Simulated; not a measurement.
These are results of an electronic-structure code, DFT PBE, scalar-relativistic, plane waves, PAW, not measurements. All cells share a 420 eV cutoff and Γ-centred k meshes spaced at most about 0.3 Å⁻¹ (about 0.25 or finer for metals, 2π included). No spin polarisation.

These are static total energies at zero pressure.

Two relaxed structures of In2GeO2:

A. Space group I4/mmm (No. 139), tetragonal, a = 3.211 Å, c = 15.542 Å. In has 5 O at 2.27–2.34 Å, 4 In at 3.21 Å and 4 Ge at 3.35 Å; Ge has 2 O at 3.03 Å, 4 Ge at 3.21 Å and 8 In at 3.35 Å; O has 5 In at 2.27–2.34 Å, 4 O at 2.84 Å and 1 Ge at 3.03 Å.

B. Space group P3m1 (No. 156), trigonal, a = 3.596 Å, c = 9.145 Å. Around In on its first site lies 1 O at 2.47 Å; In on its second site has 3 O at 2.18 Å and 1 Ge at 2.80 Å; Ge is surrounded by 3 O at 2.08 Å and 1 In at 2.80 Å; O on its first site has 3 Ge at 2.08 Å and 1 In at 2.47 Å; around O on its second site lie 3 In at 2.18 Å.

Question: Which is lower in energy, and by how much?

Answer: B is lower, by 21 meV/atom. A has space group I4/mmm (No. 139), 16.0 Å³/atom and no gap on its mesh; B has space group P3m1 (No. 156), 20.5 Å³/atom and a gap of 0.21 eV. Counting O atoms around Ge and In (those within 1.25 times the shortest such distance or 1.15 times the sum of covalent radii, 1.27 where that leaves under three; the shortest distance is added where it exceeds 1.18 times the sum of covalent radii; a slash parts the counts of unlike sites), A has In 5, Ge 2 from 3.0 Å and B has In 1 from 2.5 Å/3, Ge 3. Both come from invented guesses.

The k mesh leaves some 4 meV/atom of noise in the energy of each metallic cell. Weakly bound directions are ill-defined at this level, which has no dispersion term (I4/mmm, P3m1), and this can change margins and order among such cells. Kohn–Sham gaps at this level usually fall short of measured ones. Cells relaxed within their symmetry can be saddle points.
